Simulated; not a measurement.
## SrCoO$_{3}$, a known structure type with other elements, at an estimated volume

```
O Co Sr
1.0
     3.77839    0.00000    0.00000
     0.00000    3.77839    0.00000
     0.00000    0.00000    3.77839
O Co Sr
3 1 1
Direct
  0.50000 0.00000 0.00000
  0.00000 0.50000 0.00000
  0.00000 0.00000 0.50000
  0.00000 0.00000 0.00000
  0.50000 0.50000 0.50000
```

Single point with PBE, spin-orbit coupling. Cutoff 420 eV, PAW datasets, 6×6×6 Γ-centred k mesh, fermi-dirac filling (width 0.1 eV).

Magnetic state (reached from a saved solution, and it need not be the lowest): Co4 along (0.00, 0.00, 1.00).

Task: What does the stress say?

Result: The pressure is 6.3 GPa (compression positive), so with the atoms held at these fractions the cell would first expand.

Task: Is there a gap?

Result: It is a metal, with about 3.8 states/eV a cell as the mean within 0.25 eV of the Fermi level, mostly Co d (59 %) and O p (38 %).

Task: Give the spin moments.

Result: Co4 1.65 μB of spin moment in Bader basins; net size 2.18 μB a cell.

Task: What is the formation energy?

Result: -1.68 eV an atom against the elements' usual phases (free molecules for gases, crystals otherwise, with no correction for O₂ or N₂), so it is bound against them; other compounds may still compete. Relaxing would lower it.

Origin: a known structure type with other elements, at an estimated volume, so it need not be a known compound. Caveats: semilocal functionals often miss the gap of such magnets; the SCF threshold is loose for a stress.

Run time, from a saved density: 51 s on 2 threads of Intel(R) Xeon(R) Platinum 8375C CPU @ 2.90GHz (Ice Lake) (shared host), peak memory 0.71 GiB. The time holds forces, stress, Bader, DOS, bands, ELF.
